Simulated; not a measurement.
Theory: DFT PBE, scalar-relativistic, plane waves, PAW. All cells share a 420 eV cutoff and Γ-centred k meshes spaced at most about 0.3 Å⁻¹ (about 0.25 or finer for metals, 2π included). Spin is collinear in cells that carry moments; the others ran without spin or lost their moments.

All energies are static (0 K, no zero-point motion).

Two relaxed structures of TiSeS₃:

A. (no moments)

```xyz
5
Lattice="4.6953 0.0000 0.0000 0.0000 4.6953 0.0000 0.0000 0.0000 4.6953" Properties=species:S:1:pos:R:3 pbc="T T T"
Ti    2.3476    2.3476    2.3476
Se    0.0000    0.0000    0.0000
S     0.0000    2.3476    2.3476
S     2.3476    0.0000    2.3476
S     2.3476    2.3476    0.0000
```

B. (parallel moments up to 1.6 μB, with smaller opposite ones on S)

```xyz
5
Lattice="4.7233 0.0000 0.0000 0.0000 4.7233 0.0000 0.0000 0.0000 4.7233" Properties=species:S:1:pos:R:3 pbc="T T T"
Ti    0.0000    0.0000    0.0000
Se    2.3616    2.3616    2.3616
S     0.0000    2.3616    2.3616
S     2.3616    0.0000    2.3616
S     2.3616    2.3616    0.0000
```

Problem. Which arrangement of the elements on these sites is preferred, and by what margin?

Solution. A is lower, by 0.52 eV/atom. The two share one framework of sites and differ in which element sits where. A has the cubic perovskite type, space group Pm-3m (No. 221), 20.7 Å³/atom and no gap on its mesh; B has the cubic perovskite type, space group Pm-3m (No. 221), 21.1 Å³/atom and no gap. Counting S or Se atoms around Ti (for each partner element, those within 1.25 times its shortest distance or 1.15 times the sum of covalent radii, where it is the nearest in units of that sum or under 1.3; the shortest distance is added where it is long for a bond), A has Ti 6 and B has Ti 12 from 3.3 Å. Their magnetic states differ too. Both come from invented guesses.

The magnetic state reached may not be the lowest.
